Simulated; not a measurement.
# Surface calculation: fcc Ir (100), 5 layers

The slab is cut from the fcc crystal, the stable phase, as relaxed on PAW files (14.22 Å³/atom), with 16 Å of vacuum and a dipole correction:

```xyz
5
Lattice="2.7193 0.0000 0.0000 0.0000 2.7193 0.0000 0.0000 0.0000 23.6914" Properties=species:S:1:pos:R:3 pbc="T T T"
Ir    0.0000    0.0000    8.0000
Ir    1.3597    1.3597    9.9228
Ir    0.0000    0.0000   11.8457
Ir    1.3597    1.3597   13.7686
Ir    0.0000    0.0000   15.6914
```

All numbers are r²SCAN results (scalar-relativistic) from the program, with a Γ-centred 15×15×1 k mesh, Fermi–Dirac smearing of 0.1 eV, no spin polarisation. Methods: LAPW: all electrons, basis error target 1 meV/atom; PAW: frozen-core files, cutoff 500 eV.

The bulk energy comes from a cell in the slab's orientation on a 15×15×11 mesh. The surface energy is (E(slab) − N·E(bulk))/2A at zero smearing, the mean of both faces; thin slabs carry quantum-size effects.

Spin–orbit coupling is left out, which matters for the heavy atoms. The PAW files were made under PBE. The cell is 1×1, so reconstructions are forbidden, and in slabs of four or five layers the relaxations can be far larger than at a real surface.

Problem. As cut, the LAPW slab lies 3.065 eV above 5 atoms of bulk. What surface energy is that?

Solution. Over two faces of 7.39 Å² it is 207.2 meV/Å², and times 16.02 J/m² per eV/Å² that gives γ = 3.321 J/m².

Problem. What do relaxation and the other method give, and what work function comes out?

Solution. 

| method | γ as cut (J/m²) | γ relaxed (J/m²) | Φ as cut (eV) | Φ relaxed (eV) |
| --- | --- | --- | --- | --- |
| LAPW | 3.321 | 3.155 | 5.63 | 5.65 |
| PAW | 3.320 | 3.152 | 5.63 | 5.65 |

Problem. How do the spacings between the planes relax?

Solution. From the bottom face up: d12 -6.0 % of 1.923 Å, d23 +1.1 % of 1.923 Å, d34 +1.1 % of 1.923 Å, d45 -6.0 % of 1.923 Å.

Problem. A field of 0.1 V/Å is applied along the normal, atoms held. What follows?

Solution. LAPW finds an induced dipole of 0.0442 e·Å a cell (PAW 0.0442), that is 10.83 Å for 4πα over the area, against 7.51 Å between the outer atoms.

Problem. What changes if the images along the normal are cut off in place of the dipole correction?

Solution. LAPW then gives: no gap, work function 5.65 eV; PAW: no gap, work function 5.65 eV.

Problem. A 4f core hole is made on one atom of each kind in every 1×1 cell (PAW hole dataset, neutral cell, valence without spin). What does it cost by layer?

Solution. layer 1 61.52 eV, layer 2 62.42 eV, layer 3 62.20 eV. Shifts between layers mean more than the absolute values, and a whole layer of holes screens otherwise than one hole.

Problem. In the relaxed 1×1 cell, replace the outer, then the middle Ir by Pt, which changes a whole layer. What shift does this Z+1 picture give?

Solution. E(outer) − E(middle) = -0.64 eV by LAPW and -0.64 eV by PAW; a positive value puts the surface line at higher binding energy.

Timing: 15 timed runs behind this (inputs of 2 to 5 atoms) took 3.2 s to 6.7 min of wall time each (median 72 s), on 2 threads of Intel Xeon 6975P-C (Granite Rapids). Launch command: `dft run input.yaml --threads 2 --pin off --max-ram 4096MiB --backend cpu --events-out ev --progress --plain --runs-dir out`. The hosts were shared, and the program was a development build.
